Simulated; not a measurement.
Method: DFT PBE, scalar-relativistic, plane waves, PAW. Several structures of LaY₄F were relaxed, and the powder pattern of one of them was computed from 10° to 70° in 2θ (λ = 1.5406 Å; lines under 1 % are left out).

Cu Kα1 powder pattern (kinematic, no thermal factors).
2θ (°) (relative intensity): 13.35 (2), 23.24 (37), 26.89 (100), 27.83 (67), 33.88 (100), 35.83 (20), 36.56 (27), 40.83 (11), 43.77 (26), 47.51 (39), 48.09 (50), 49.80 (14), 55.43 (10), 55.65 (6), 55.95 (11), 57.51 (24), 60.91 (2), 61.40 (3), 62.86 (8), 64.39 (7), 66.29 (5), 66.57 (23), 69.91 (23)

**Question.** Which structure gives it?
1.

```
La Y F
1.0
     7.64974    0.00000    0.00000
    -3.82487    6.62487    0.00000
     0.00000    0.00000    3.65869
La Y F
1 4 1
Direct
  0.66667 0.33333 0.00000
  0.33333 0.66667 0.00000
  0.71014 0.85507 0.50000
  0.14493 0.85507 0.50000
  0.14493 0.28986 0.50000
  0.00000 0.00000 0.00000
```

2.

```
La Y F
1.0
     6.79364    0.00000    0.00000
     0.00000    6.79364    0.00000
     0.00000    0.00000    4.97654
La Y F
1 4 1
Direct
  0.50000 0.50000 0.50000
  0.24186 0.24186 0.00000
  0.75814 0.75814 0.00000
  0.75814 0.24186 0.00000
  0.24186 0.75814 0.00000
  0.50000 0.50000 0.00000
```

3.

```
La Y F
1.0
     0.00000    4.71351    4.71351
     4.71351    0.00000    4.71351
     4.71351    4.71351    0.00000
La Y F
1 4 1
Cartesian
  4.7135 4.7135 4.7135
  5.9069 5.9069 8.2337
  5.9069 8.2337 5.9069
  8.2337 5.9069 5.9069
  8.2337 8.2337 8.2337
  2.3568 2.3568 2.3568
```

4.

```
La Y F
1.0
     6.06589    0.00000    0.00000
    -3.03294    5.25321    0.00000
     0.00000    0.00000    6.02431
La Y F
1 4 1
Direct
  0.00000 0.00000 0.00000
  0.33333 0.66667 0.75698
  0.33333 0.66667 0.24302
  0.66667 0.33333 0.75698
  0.66667 0.33333 0.24302
  0.00000 0.00000 0.50000
```

**Answer.** 1. Its strongest line, at 2θ = 26.89°, has d = λ/(2 sin θ) = 3.312 Å and is the (2 0 0) reflection of the conventional P-6m2 cell with a = 7.650 Å, c = 3.659 Å. The others have their strongest lines at 31.9° (2); 31.4° (3); 29.4° (4).

The cells needn't be stable.
